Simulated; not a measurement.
Cd2SO, ordered on the rocksalt lattice (P4/mmm) with 4 atoms a cell, relaxed with r2SCAN: 13 runs in a plane-wave code, each a construction of maximally localised Wannier functions. It is tetragonal, P4/mmm (No. 123); conventional cell a = 3.651 Å, c = 5.033 Å, 16.77 Å³ an atom. Around O lie 6 Cd at 2.52–2.58 Å; around Cd lie 2 O at 2.52 Å and 4 S at 2.58 Å; around S lie 6 Cd at 2.52–2.58 Å; around Cd lie 2 S at 2.52 Å and 4 O at 2.58 Å. No spin polarisation. The prototype was imposed, so other structures may be more stable.

```xyz
4
Lattice="3.6508 0.0000 0.0000 0.0000 3.6508 0.0000 0.0000 0.0000 5.0329" Properties=species:S:1:pos:R:3 pbc="T T T"
O     0.0000    0.0000    0.0000
Cd    0.0000    0.0000    2.5164
S     1.8254    1.8254    2.5164
Cd    1.8254    1.8254    0.0000
```

Windows count from the top of the filled bands; a dash means that no such window was set (without an outer window there is no disentanglement). Rows marked drawn have settings drawn at random (some not listed).

| functional | SCF mesh | trial orbitals | functions | mesh | window (eV) | frozen (eV) | settings | Ω total (Å²) | Ω invariant (Å²) | largest spread (Å²) | least projectability | interpolation miss of the model's filled bands (eV, to the nearest computed level) |
| --- | --- | --- | --- | --- | --- | --- | --- | --- | --- | --- | --- | --- |
| PBE | 6×6×4 | O s, O p, S s, S p | 8 | 4×4×4 | – | – | chosen | 15.30 | 14.01 | 2.62 | 0.68 | 0.203 |
| PBE | 6×6×4 | O s, O p, S s, S p | 8 | 4×4×2 | – | – | chosen | 14.23 | 12.88 | 2.31 | 0.68 | 0.267 |
| PBE | 6×6×4 | O s, O p, S s, S p | 8 | 6×6×6 | – | – | chosen | 16.50 | 15.21 | 2.72 | 0.63 | 0.085 |
| PBE | 6×6×4 | O p, S p | 6 | 4×4×4 | – | – | chosen | 14.23 | 14.03 | 3.04 | 0.68 | 0.196 |
| PBE | 6×6×4 | Cd d, O p, S p | 16 | 4×4×4 | – | – | chosen | 16.70 | 16.05 | 2.11 | 0.68 | 0.190 |
| PBE | 6×6×4 | Cd d | 10 | 4×4×4 | – | – | drawn | 9.81 | 9.60 | 1.61 | 0.68 | 0.083 |
| r2SCAN | 6×6×4 | O s, O p, S s, S p | 8 | 4×4×4 | – | – | chosen | 14.55 | 13.31 | 2.51 | 0.68 | 0.191 |
| r2SCAN | 6×6×4 | O p, S p | 6 | 4×4×4 | – | – | chosen | 13.53 | 13.37 | 2.92 | 0.71 | 0.191 |
| r2SCAN | 6×6×4 | Cd d, O p, S p | 16 | 4×4×4 | – | – | chosen | 16.08 | 15.52 | 2.03 | 0.69 | 0.150 |
| HSE06 | 4×4×4 | O s, O p, S s, S p | 8 | 4×4×4 | – | – | chosen | 13.87 | 12.65 | 2.35 | 0.66 | – |
| HSE06 | 4×4×4 | Cd d, O p, S p | 16 | 4×4×4 | – | – | chosen | 15.86 | 15.33 | 2.00 | 0.66 | – |
| PBE | 6×6×4 | O s, O p, S s, S p | 8 | 5×5×5 | – | – | drawn | 16.10 | 14.79 | 2.68 | 0.61 | 0.164 |
| PBE | 6×6×4 | O p, S p (loose tolerance) | 6 | 4×4×4 | – | – | drawn | 14.23 | 14.03 | 3.04 | 0.68 | 0.196 |

For O s, O p, S s, S p with PBE the spread goes 14.23 Å² (4×4×2), 15.30 Å² (4×4×4), 16.50 Å² (6×6×6).

The runs are scalar-relativistic, without spin-orbit coupling.

Time and hardware: 13 timed runs behind this (inputs of 4 atoms) took 4.7 s to 2.2 min of wall time each (median 5.7 s), on 4 threads of Arm Neoverse N1. Launch command: `dft run input.yaml --threads 4 --pin off --max-ram 3686MiB --backend cpu --events-out ev --progress --plain --runs-dir out`. The hosts were shared, and the program was a development build.
